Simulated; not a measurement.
The elements of this relaxed trial crystal are hidden behind letters.

```
lattice vectors (Å)
   2.8573    0.0000    0.0000
  -1.4287    2.4745    0.0000
   0.0000    0.0000    8.3237
fractional positions
X 0.6667 0.3333 0.0000
X 0.6667 0.3333 0.3406
X 0.6667 0.3333 0.6594
Z 0.0000 0.0000 0.5000
Q 0.0000 0.0000 0.1663
Q 0.0000 0.0000 0.8337
```

These are results of DFT PBE, scalar-relativistic, plane waves, PAW, not measurements. The final run on the 6-atom cell used 420 eV, a Γ-centred 18×18×6 mesh, 0.10 eV smearing and collinear spin.

| Property | Result |
| --- | --- |
| Space group | P-6m2 (No. 187) |
| Conventional cell | a = 2.857 Å, c = 8.324 Å |
| Volume per atom | 9.81 Å³ |
| Density | 5.35 g/cm³ |
| Formation energy | −2.12 eV/atom |
| Gap on the 18×18×6 mesh of the 6-atom cell | 0 eV (a metal) |
| Net moment per atom | 0.00 μB |

Energies are uncorrected and count from the elements' standard states at the same level.

Q: X is a d-block element of period 4, Z is a p-block element of period 2 and Q is a p-block element of period 2. Which elements are they?

A: X = Ti, Z = N, Q = O, so the formula is Ti3NO2. Density times volume gives a mean mass of 5.35 × 9.81/1.6605 = 31.6 u per atom, and this set has 31.6 u. Ti on a site of symmetry -6m2 is surrounded by 6 O at 2.15 Å and 8 Ti at 2.84–2.86 Å; around N lie 6 Ti at 2.12 Å; O is surrounded by 6 Ti at 2.15–2.20 Å; 1 more site not described. Other sets within the hints have nearly the same mass, so mass alone doesn't settle it; this one was computed.

Symmetry constrained the relaxation, so the result can be a saddle point. Another cell of Ti3NO2 relaxed alike but without spin, in P-3m1, lies 27 meV/atom lower, so this cell isn't the stable form at this level.

Wall-clock times with 6 atoms in the input, where recorded: PBE single point, 20 s; PBE cell relaxation (3 runs), 2.2 to 10 min each. They ran on one thread of Intel Xeon at 2.5 GHz (Skylake/Cascade Lake). Launch command: `dft run input.yaml --threads 1 --pin off --max-ram 2560MiB --backend cpu --events-out ev --progress --plain --runs-dir out`. The times give a sense of scale, and aren't a controlled comparison. The hosts were shared, so the times are rough. The program was a development build.
